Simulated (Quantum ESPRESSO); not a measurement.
Runs of Quantum ESPRESSO 7.5 on SiSe2. The structure is cubic, space group Fm-3m (No. 225). Conventional cell: a = 6.593 Å, b = 6.593 Å, c = 6.593 Å, α = 90.00°, β = 90.00°, γ = 90.00°. Si (site symmetry m-3m) is surrounded by 8 Se at 2.85 Å. Around Se (site symmetry -43m) lie 4 Si at 2.85 Å. The cell was built by a generator and needn't be a form met in nature.

```tsv
task	level	potentials or basis	cell	k mesh	cutoff (eV)	smearing	most ionic steps	forc conv thr	etot conv thr	ion dynamics	cell dynamics	other keys	gap on the mesh (eV)	pressure (GPa)
single point	PBE	SSSP 1.3 efficiency PBE	as given	7 × 7 × 7	748	fermi-dirac 0.05 eV	-	-	-	-	-	-	none	(a)
band structure	PW91	SG15 PBE 1.2	as given	7 × 7 × 7	952	fermi-dirac 0.2 eV	-	-	-	-	-	-	none	-3.8
relaxation of cell and atoms	RPBE	PseudoDojo 0.4 SR PBE stringent	relaxed to 0.3 kbar	5 × 5 × 5, shifted	1415	fermi-dirac 0.1 eV	40	0.0004 Ry/bohr	1e-05 Ry	bfgs	bfgs	kshift = 1 × 1 × 1; mixing_ndim = 12; k = 5 × 5 × 5	none	0.1
projected density of states	optB88-vdW	GBRV 1.5 PBE	as given	7 × 7 × 7	612	methfessel-paxton 0.136 eV	-	-	-	-	-	-	none	-3.3
```

Alike in all rows: no spin polarisation.

Fill in the values left out.

(a) -4.6.

Caveats: the potentials were made for another functional, which shifts forces and pressure (some runs).

A k mesh can miss the band edges, and the runs leave out spin-orbit coupling on Se.

A gap of «none» marks a metal or a gap under the smearing width.

The runs don't all hold the same shells in valence.

Timing: 4 timed runs behind this (inputs of 3 atoms) took 24 s to 4.2 min of wall time each, on one thread of Intel Xeon Platinum 8488C (Sapphire Rapids). For example: PBE single point, 24 s; PW91 band structure, 42 s; RPBE cell relaxation, 4.2 min. Launch command of the longest: `OMP_NUM_THREADS=1 pw.x -in pw.in > pw.out`. Each time covers all that its run computed. The hosts were shared, so the times are rough.
